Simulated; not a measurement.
Method: PBEsol, no spin polarisation; PAW, plane waves to 420 eV, 5×5×5 Γ-centred mesh, gaussian occupations (width 0.0463 eV), atoms fixed.

Computed maps in the lattice plane spanned by a (left to right, 5.67 Å, 17 points from zero) and b (bottom to top, 5.67 Å, 17 points from zero), 78° apart, at height 0.750 along c. The fields are smooth PAW ones with compensation charges, not the true ones near nuclei.

Valence density. Digits on a logarithmic scale: 0 up to 0.03 e/Å³, each further digit a factor of 1.6, 9 from 1.3 e/Å³ up:
```
45666654349999622
46799865335999523
56999986433465323
56999996532221123
46899997543210012
35689986543210012
24566766554321001
23345555554321111
54333445554321124
99532334444322248
99942223333321259
99962112222221159
99951001112111137
56531000112211013
22222110124553101
22333221148997311
34455432259999522
```

ELF. Ten even steps from '0' (0.01) to '9' (0.79):
```
89999997107537502
99987888403777304
99842478710143006
99723167751000017
99841267753100027
89876677643211025
47887776533221001
01477765333221000
20015543333221001
77301333332221017
45710122222220037
43740012222210027
77730011111000006
35300000000000000
00001220001320000
12467751017776000
68999984027447301
```

**Question.** The cell is Na2CuAs. Which atoms lie within 0.2 Å of this plane, and where (fractions of a and b)?

**Answer.** As at (0.24, 0.76), Na at (0.69, 0.97), Na at (0.03, 0.31). The whole cell:
```
Cu As Na
1.0
     4.41871    3.55739    0.00000
     4.41871   -3.55739    0.00000
     0.00000    0.00000   -5.40234
Cu As Na
2 2 4
Direct
  0.50000 0.50000 0.00000
  0.50000 0.50000 0.50000
  0.24050 0.75950 0.75000
  0.75950 0.24050 0.25000
  0.68610 0.96850 0.75000
  0.31390 0.03150 0.25000
  0.96850 0.68610 0.25000
  0.03150 0.31390 0.75000
```

Origin: a known structure type with other elements, at an estimated volume, so it need not be a known compound.

Cost: the run behind this (8 atoms in its input) took 1.8 min (wall time) on one thread (processor not recorded). The program was a development build.
